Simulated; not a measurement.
**Relaxing molybdenum (omega (AlB2-type))**

The calculation used DFT, PBEsol, plane waves (420 eV) with PAW, scalar-relativistic. The PAW files were generated under PBE, with cores re-solved for the functional.

k-point mesh 8×8×11, Fermi-Dirac smearing 0.1 eV, no spin polarisation. Cell and atoms relax.

Starting structure:

```
CELL_PARAMETERS angstrom
4.44943 0.00000 0.00000
-2.22472 3.85332 0.00000
0.00000 0.00000 2.72750
ATOMIC_POSITIONS crystal
Mo 0.00000 0.00000 0.00000
Mo 0.33333 0.66667 0.50000
Mo 0.66667 0.33333 0.50000
```

What cell does the relaxation end in?

P6/mmm with a = 4.620 Å, c = 2.536 Å (c/a = 0.549); 15.63 Å³ per atom against 15.59 at the start (0.3 %).

How much energy does the relaxation gain?

109.4 meV per atom.

Path of the relaxation (the plane waves are chosen anew near the end, which can shift the energy a little):

| step | E − E(final) (meV/atom) | V (Å³/atom) | P (GPa) | max force (eV/Å) |
| --- | --- | --- | --- | --- |
| 0 | 109.43 | 15.588 | 0.30 | 0.000 |
| 1 | 16.80 | 15.517 | 1.35 | 0.000 |
| 2 | 0.55 | 15.527 | 1.71 | 0.000 |
| 3 | 0.07 | 15.590 | 0.63 | 0.000 |
| 4 | 0.00 | 15.628 | 0.00 | 0.000 |
| 5 | 0.00 | 15.628 | 0.01 | 0.000 |

Cost: the PBEsol relaxation behind this (3 atoms in its input) needed 16 s of wall time on 2 threads (processor not recorded). The program was a development build.
